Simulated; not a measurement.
Method: DFT PBE, scalar-relativistic, plane waves, PAW. All cells share a 420 eV cutoff and Γ-centred k meshes spaced about 0.3 Å⁻¹ or finer (0.25 for metals, 2π included). No spin polarisation.

All energies are static (0 K, no zero-point motion).

Compare these two cells of Mg4CdS3, each relaxed at this level.

A.

```cif
data_structure
_symmetry_space_group_name_H-M 'P-3m1'
_symmetry_Int_Tables_number 164
_cell_length_a 3.6292
_cell_length_b 3.6292
_cell_length_c 13.9112
_cell_angle_alpha 90.000
_cell_angle_beta 90.000
_cell_angle_gamma 120.000
_cell_volume 158.68
loop_
_atom_site_label
_atom_site_type_symbol
_atom_site_symmetry_multiplicity
_atom_site_Wyckoff_symbol
_atom_site_fract_x
_atom_site_fract_y
_atom_site_fract_z
_atom_site_occupancy
Mg1 Mg 2 d 0.33333 0.66667 0.60912 1
Mg2 Mg 2 d 0.66667 0.33333 0.16653 1
Cd1 Cd 1 a 0.00000 0.00000 0.00000 1
S1 S 2 d 0.66667 0.33333 0.72131 1
S2 S 1 b 0.00000 0.00000 0.50000 1
```

B.

```cif
data_structure
_symmetry_space_group_name_H-M 'Cmmm'
_symmetry_Int_Tables_number 65
_cell_length_a 7.8030
_cell_length_b 11.0591
_cell_length_c 3.6845
_cell_angle_alpha 90.000
_cell_angle_beta 90.000
_cell_angle_gamma 90.000
_cell_volume 317.95
loop_
_atom_site_label
_atom_site_type_symbol
_atom_site_symmetry_multiplicity
_atom_site_Wyckoff_symbol
_atom_site_fract_x
_atom_site_fract_y
_atom_site_fract_z
_atom_site_occupancy
Mg1 Mg 4 i 0.50000 0.23790 0.00000 1
Mg2 Mg 4 h 0.27021 0.00000 0.50000 1
Cd1 Cd 2 a 0.00000 0.00000 0.00000 1
S1 S 2 b 0.50000 0.00000 0.00000 1
S2 S 4 f 0.25000 0.75000 0.50000 1
```

Question: Which would you expect to be lower, and how large is the difference?

Answer: A is lower, by 165 meV/atom. A has space group P-3m1 (No. 164), 19.8 Å³/atom and no gap on its mesh; B has space group Cmmm (No. 65), 19.9 Å³/atom and no gap. Counting S atoms around Cd and Mg (those within 1.25 times the shortest such distance or 1.15 times the sum of covalent radii; the shortest distance is added where it is long for a bond; a slash parts the counts of unlike sites), A has Mg 3/6, Cd 6 from 4.4 Å and B has Mg 4/5, Cd 10 from 3.9 Å. In A, around Mg on its first site lie 6 S at 2.59–2.61 Å; Cd is surrounded by 6 Mg at 3.12 Å and 6 Cd at 3.63 Å; S on a site of symmetry 3m has 6 Mg at 2.61 Å; 2 more sites not described. In B, Mg on a site of symmetry m2m has 5 S at 2.63–2.69 Å and 1 Cd at 2.90 Å; Cd is surrounded by 6 Mg at 2.80–2.90 Å; S on a site of symmetry mmm has 6 Mg at 2.57–2.63 Å; 2 more sites not described. Both come from trial cells of a structure search.

The zero gap of P-3m1 may come from the functional, which often closes small gaps, or the cell may be a true semimetal. With atoms moved at random, A came back. B had no clear such test and can be a saddle point.

Wall times, where recorded: PBE cell relaxation (2 runs, 8 atoms), 2.1 to 3 min each on one thread; PBE phonon run, 19 min on 3 threads. They ran on Arm Neoverse V2. Launch command of the longest: `dft run input.yaml --threads 3 --pin off --max-ram 7680MiB --backend cpu --events-out ev --progress --plain --runs-dir out`. Each time covers all that its run computed. The hosts were shared, and the program was a development build.
